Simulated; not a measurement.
# Y started on a K site in cubic perovskite KTaO3, 40 atoms, charge 0

All numbers come from an electronic-structure code (PAW, plane waves, no spin–orbit coupling) at the single k point (¼, ¼, ¼) without its symmetry partners. The atoms were relaxed with PBEsol in a fixed cell; other functionals are single points on those atoms unless said otherwise. The valence top and gap of the host come from its small cell on a dense mesh, with the band extrema sought between the mesh points, lined up by the mean potential, PBEsol gap 2.13 eV, r²SCAN gap 2.63 eV.

Cell: a = 7.971 Å, b = 7.971 Å, c = 7.971 Å, α = 90.00°, β = 90.00°, γ = 90.00°.

Nearest atoms after relaxation, from the placed atom (for vacancies from the middle of the vacant sites): O at 2.39 Å, O at 2.40 Å, O at 2.40 Å, O at 2.41 Å, O at 2.59 Å, O at 2.61 Å, O at 2.67 Å, O at 2.68 Å.

Chemical potentials μ are those of reference phases of the elements at zero temperature by the same functional (the usual solids, diamond for C, grey Sn, and the molecules H2, N2, O2, F2, Cl2, Br2 and S8).

| functional | E(defect) − E(host) − Σ nμ + q·E_VBM (eV) | monopole (eV) | alignment (eV) | formation energy at E_F = VBM (eV) | moment (μB) | wall time, shared host |
| --- | --- | --- | --- | --- | --- | --- |
| PBEsol | -0.65 | 0.00 | 0.00 | -0.65 | 2.0 | 12 s on NVIDIA GB200 (relaxation) |

Estimate the formation energy and moment that r²SCAN gives on these atoms.

-0.50 eV at E_F = VBM, moment 0.0 (absolute 1.7) μB.

r²SCAN one-electron levels near the gap (the ten most localised at most), from the host's valence top:

| level (eV) | spin | filling | atoms sharing it | element of the atom with most weight |
| --- | --- | --- | --- | --- |
| -0.29 | up | 1.00 | 9.5 | O |
| -0.28 | down | 1.00 | 9.4 | O |

All elements are taken at their own reference at once; growth conditions shift these energies, within the limits that competing phases set.

The ideal cubic host may itself distort, and that gain is in these energies.

One k point and a cell of this size can leave errors of several tenths of an eV in such numbers.
